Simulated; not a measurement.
**CuHgSBr, a slab in vacuum**

```xyz
16
Lattice="4.3306 0.0000 0.0000 -0.0706 10.2422 0.0000 0.0000 0.0000 24.4780" Properties=species:S:1:pos:R:3 pbc="T T T"
Hg    2.3833    3.0394   12.9902
Hg    2.1424    7.8383    8.7940
Br    0.0833    2.8866   10.8134
Br    0.1121    8.0109   11.1969
Hg    2.5350    5.6780   15.6169
Hg    2.5494    0.6738   15.6651
S     2.4011    5.2442   13.2254
S     2.1912    5.4027    8.5510
S     2.0808   10.1283    8.5000
S     2.4238    0.6412   13.1614
Br    0.2723    3.2212   15.9780
Br    0.2709    8.2339   15.2596
Cu    0.1952    6.3268   12.9541
Cu   -0.0047    4.3991    8.8521
Cu    0.0864    0.8856    8.9986
Cu    0.1746    9.8746   12.9012
```

Single point with r2SCAN, dipole correction along c, collinear spin. Cutoff 500 eV, PAW datasets, 4×2×1 (shifted by 0.5, 0, 0 steps) k mesh, fermi-dirac filling (width 0.1 eV).

No atom carries over 0.3 μB, and the net moment is 0.84 μB a cell; the state need not be the lowest.

(1) How is the charge shared?

(2) Where is the largest force?

(3) Is it stable against the elements?

(4) What happens at the Fermi level?

Origin: a slab in vacuum, so it need not be a known compound. Caveats: the exchange-correlation potential is rough where the density is thin; the k mesh is coarse if the cell is a metal; atoms or cell far from equilibrium; stress is the mean over slab and vacuum.

## Answers

(1) Bader charges in e: Cu +0.62, Hg +0.44 to +0.61, S -0.70 to -0.51, Br -0.56 to -0.52. In the mean Cu gives up most and S takes most.

(2) The largest is on S7: 3.04 eV/Å, components (-0.18, 2.98, -0.61). It makes 162° with the line to a nearest neighbour, Hg1 at 2.22 Å, pointing away from it.

(3) -0.03 eV an atom against the elements' usual phases (free molecules for gases, crystals otherwise, with no correction for O₂ or N₂), too near zero to call. Relaxing would lower it.

(4) It is a metal, with about 9.6 states/eV a cell as the mean within 0.25 eV of the Fermi level, mostly S p (37 %), Cu d (33 %) and Hg s (14 %).

The run behind this (16 atoms in its input) took 2.7 min of wall time on 4 threads (processor not recorded). The program was a development build.
